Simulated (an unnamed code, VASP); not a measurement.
# Two plane-wave programs on CoH6

File INCAR:

```
SYSTEM = CoH6
PREC = Accurate
ENCUT = 600
EDIFF = 1E-6
ISMEAR = 0
SIGMA = 0.1
LREAL = .FALSE.
LASPH = .TRUE.
NELM = 150
ALGO = Normal
ISIF = 3
LWAVE = .FALSE.
LCHARG = .FALSE.
ISPIN = 2
MAGMOM = 1.72 0 0 0 0 0 0
LORBIT = 11
LMAXMIX = 4
GGA = PE
IBRION = 2
NSW = 90
EDIFFG = -0.04
```

File KPOINTS:

```
Automatic mesh
0
G
  6 6 6
  0 0 0
```

Contents of POSCAR:

```
CoH6
1.0
   -2.2436896795      2.2436896795      2.2436896795
    2.2436896795     -2.2436896795      2.2436896795
    2.2436896795      2.2436896795     -2.2436896795
Co H
1 6
Direct
    0.0000000000      0.0000000000      0.0000000000
    0.0000000000      0.4049261603      0.4049261603
    0.0000000000      0.5950738397      0.5950738397
    0.4049261603      0.0000000000      0.4049261603
    0.5950738397      0.0000000000      0.5950738397
    0.4049261603      0.4049261603      0.0000000000
    0.5950738397      0.5950738397      0.0000000000
```

Input for the unnamed code:

```yaml
crystal:
  lattice:
    - [-2.2436896795, 2.2436896795, 2.2436896795]
    - [2.2436896795, -2.2436896795, 2.2436896795]
    - [2.2436896795, 2.2436896795, -2.2436896795]
  atoms:
    - { symbol: Co, position: [0.0, 0.0, 0.0], spin: 1.72 }
    - { symbol: H, position: [0.0, 0.4049261603, 0.4049261603] }
    - { symbol: H, position: [0.0, 0.5950738397, 0.5950738397] }
    - { symbol: H, position: [0.4049261603, 0.0, 0.4049261603] }
    - { symbol: H, position: [0.5950738397, 0.0, 0.5950738397] }
    - { symbol: H, position: [0.4049261603, 0.4049261603, 0.0] }
    - { symbol: H, position: [0.5950738397, 0.5950738397, 0.0] }
basis:
  ecutwfc: 420
kpoints:
  mp_grid: { grid: [6, 6, 6] }
hamiltonian:
  xc: pbe
scf:
  occupations: { method: gaussian, width: 0.1 }
  lower_state_search: "off"
output:
  forces: true
  stress: true
  eigenvalues: true
  populations: true
magnetization:
  spin_polarized: true
relax:
  adjacent_minimum: "off"
  f_tol: 0.04
  max_steps: 70
  cell: { stress_tol: 0.4 }
```

Change from the starting cell: species swapped into the RhF6 type (Im-3m, No. 229).

Alike in both runs: task relaxation of cell and atoms; functional PBE; k mesh 6 × 6 × 6; occupations gaussian, width 0.1 eV; collinear spin.

|  | VASP | unnamed code |
| --- | --- | --- |
| version | VASP 6.6.1 | unnamed code |
| potentials or method | VASP PAW PBE potentials, release 64 (Co, H) | scalar-relativistic, plane waves, PAW |
| plane-wave cutoff (eV) | 600 | 420 |
| valence electrons in the cell | 15 | 23 |

VASP gave:

* gap on the k mesh at the Fermi level, each at its own relaxed structure (eV): none
* net moment per atom (μB): 0.16
* size of the moment on the site where the two differ most (μB): 1.24
* relaxed volume (Å³/atom): 6.07
* relaxed cell length with the largest relative difference (Å): 3.808
* energy change over the relaxation (meV/atom): -2

Question: Which values does the unnamed code return?

Answer: gap on the k mesh at the Fermi level, each at its own relaxed structure (eV): none; net moment per atom (μB): 0.16; size of the moment on the site where the two differ most (μB): 1.10; relaxed volume (Å³/atom): 6.04; relaxed cell length with the largest relative difference (Å): 3.801; energy change over the relaxation (meV/atom): -2.

Site moments also hang on the region over which each program counts them. A gap of «none» marks a metal or a gap that the smearing closes. The two sets of potentials don't hold the same shells in valence.

Time and hardware:

- unnamed code: 5.8 s of wall time on 1 thread of an Intel Xeon 6975P-C (Granite Rapids), started by `dft run input.yaml --threads 1 --pin off --max-ram 2048MiB --backend cpu --events-out ev --progress --plain --runs-dir out`.

Each run was timed once on a host shared with other jobs, which can slow it. The unnamed code's time covers its whole relaxation, of 5 steps. The unnamed code was a development build. These times show the scale of the cost.
